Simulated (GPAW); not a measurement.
ZrB:

```xyz
2
Lattice="3.3063 0.0000 0.0000 0.0000 3.3548 0.0000 0.0000 0.0000 2.9433" Properties=species:S:1:pos:R:3 pbc="T T T"
Zr    0.0000    1.6774    0.4210
B     1.6531    0.0000    2.2619
```

The cell was built by a generator and needn't be a form met in nature.

Base run:

| Property | Result |
| --- | --- |
| Program | GPAW 26.7.0 |
| Functional | PW91 |
| Potentials or basis | PAW data sets generated in the run's folder for this functional |
| Cutoff | 800 eV |
| Basis | pw |
| k mesh | 7 × 7 × 8 |
| Occupations | fermi-dirac, width 0.05 eV |
| Spin | no spin polarisation |

Its results: pressure -16.5 GPa.

Problem. The run is repeated on the same cell with these changes: functional from PW91 to BLYP. What comes out?

Solution. Pressure -11.9 GPa.

BLYP binds less tightly than PW91, so the same cell stands under more pressure.

Wall-clock times with 2 atoms in the input: BLYP band structure, 77 s; PW91 band structure, 78 s. They ran on one thread of Arm Neoverse V1. This isn't a like-for-like benchmark. The hosts were shared with other jobs.
